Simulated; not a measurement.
**VGaNi2: two electronic states of one cell**

An SCF can end in more than one state. Here VGaNi2, a thin slab cut from a crystal, is run from each state found earlier: which lies lowest, and what else changes?

All numbers below are computed with an electronic-structure code (DFT, PBE, plane waves, PAW).

### Step 1. The system as given

Cell: a = 4.135 Å, b = 4.166 Å, c = 16.705 Å, α = 90.00°, β = 90.00°, γ = 89.32°. Nearest neighbours (Å): Ni1: 4 Ga at 2.49 to 2.57, 4 V at 2.50 to 2.55, 5 Ni at 2.84 to 3.00; Ni2: 2 Ga at 2.53 to 2.68, 2 V at 2.60 to 2.62, 5 Ni at 2.91 to 2.98; Ni3: 4 V at 2.32 to 2.66, 4 Ga at 2.40 to 2.61; Ni4: 2 Ga at 2.51 to 2.61, 2 V at 2.52 to 2.56; V5: 4 Ni at 2.47 to 2.61, 5 Ga at 2.83 to 2.99; V6: 8 Ni at 2.32 to 2.66; Ga7: 4 Ni at 2.49 to 2.61, 5 V at 2.85 to 2.99; Ga8: 8 Ni at 2.40 to 2.68.

As a file:

```
Ni V Ga
1.0
     4.13525    0.00000    0.00000
     0.04937   -4.16580    0.00000
     0.00000    0.00000   16.70465
Ni V Ga
4 2 2
Cartesian
  2.6488 -3.7148 2.1226
  0.5817 -1.7664 5.1418
  0.5874 -1.5555 2.2035
  2.6612 -3.8197 5.0447
  2.5652 -1.6341 0.7332
  0.6137 -3.8406 3.5696
  0.5947 -3.6902 0.7080
  2.5574 -1.6750 3.5605
```

The states: A, Ni2 up, V5 down, V6 up (collinear spin); B, V5 down, V6 down (collinear spin). Each run reads its own saved solution as saved_state.

### Step 2. Run from state A

input.yaml reads:

```yaml
crystal:
  lattice:
    - [4.135253, 0.0, 0.0]
    - [0.049372, -4.165805, 0.0]
    - [0.0, 0.0, 16.704651]
  atoms:
    - { symbol: Ni, position: [0.629883, 0.891742, 0.127065], spin: 2.0 }
    - { symbol: Ni, position: [0.135613, 0.424022, 0.307805], spin: 2.0 }
    - { symbol: Ni, position: [0.137584, 0.373388, 0.131909], spin: 2.0 }
    - { symbol: Ni, position: [0.632591, 0.916927, 0.301991], spin: 2.0 }
    - { symbol: V, position: [0.615649, 0.392258, 0.043893], spin: 2.0 }
    - { symbol: V, position: [0.137402, 0.921938, 0.21369], spin: 2.0 }
    - { symbol: Ga, position: [0.133235, 0.885836, 0.042385] }
    - { symbol: Ga, position: [0.613649, 0.402091, 0.213145] }
kpoints:
  mp_grid: { grid: [4, 4, 1], shift: [0.5, 0.5, 0.0] }
magnetization:
  spin_polarized: true
scf:
  occupations: { method: fermi_dirac, width: 0.0174 }
  lower_state_search: "off"
  max_iter: 200
hamiltonian:
  pseudopotentials: { kind: paw }
  xc: pbe
basis:
  ecutwfc: 420
  fft_grid_basis: typed
output:
  forces: true
  stress: true
  eigenvalues: true
  bader: true
  populations: true
  elf: true
  write_potential: true
  volumetric_format: npy
  dos:
    e_range: [-12, 8]
    de: 0.05
    projected: { site_lists: { Ga: [Ga], Ni: [Ni], V: [V] } }
    method: { smearing: { sigma: 0.1, scheme: gaussian } }
checkpoint:
  read: saved_state
```

### Step 4. Run from state B

input.yaml: that of step 2 with these lines changed.

```diff
@@ -10,6 +10,6 @@
     - { symbol: Ni, position: [0.632591, 0.916927, 0.301991], spin: 2.0 }
-    - { symbol: V, position: [0.615649, 0.392258, 0.043893], spin: 2.0 }
-    - { symbol: V, position: [0.137402, 0.921938, 0.21369], spin: 2.0 }
-    - { symbol: Ga, position: [0.133235, 0.885836, 0.042385] }
-    - { symbol: Ga, position: [0.613649, 0.402091, 0.213145] }
+    - { symbol: V, position: [0.615649, 0.392258, 0.043893], spin: -2.0 }
+    - { symbol: V, position: [0.137402, 0.921938, 0.21369], spin: -2.0 }
+    - { symbol: Ga, position: [0.133235, 0.885836, 0.042385], spin: 0.0 }
+    - { symbol: Ga, position: [0.613649, 0.402091, 0.213145], spin: 0.0 }
 kpoints:
@@ -32,3 +32,2 @@
   eigenvalues: true
-  bader: true
   populations: true
```

(Steps that only read results are left out.)

Q: Predict the outcome of this session. Wanted: for each run, free energy; largest site moment; size of the net moment; gap; pressure; largest force.

As calculated:

| state | free energy (meV/atom) | largest site moment (μB) | size of the net moment (μB/cell) | gap (eV) | pressure (GPa) | largest force (eV/Å) | SCF cycles |
| --- | --- | --- | --- | --- | --- | --- | --- |
| A | 0.0 | 1.56 | 0.04 | metal | -3.7 | 1.75 | 28 |
| B | 9.9 | 1.22 | 2.30 | metal | -4.0 | 1.74 | 31 |

What this shows: State A lies lowest, 9.9 meV per atom under state B. The atoms are far from rest (forces to 1.7 eV/Å), so order and character hold for this geometry alone. Every run converged, so convergence alone does not show that a state is the lowest.

Keep in mind: the exchange-correlation potential is rough where the density is thin; the k mesh is coarse for a cell without a gap; stress is the mean over slab and vacuum.

Cost: of two timed runs behind this (inputs of 8 atoms), the shorter took 1.7 min of wall time and the longer 3.1 min, on one thread (processor not recorded). The program was a development build.
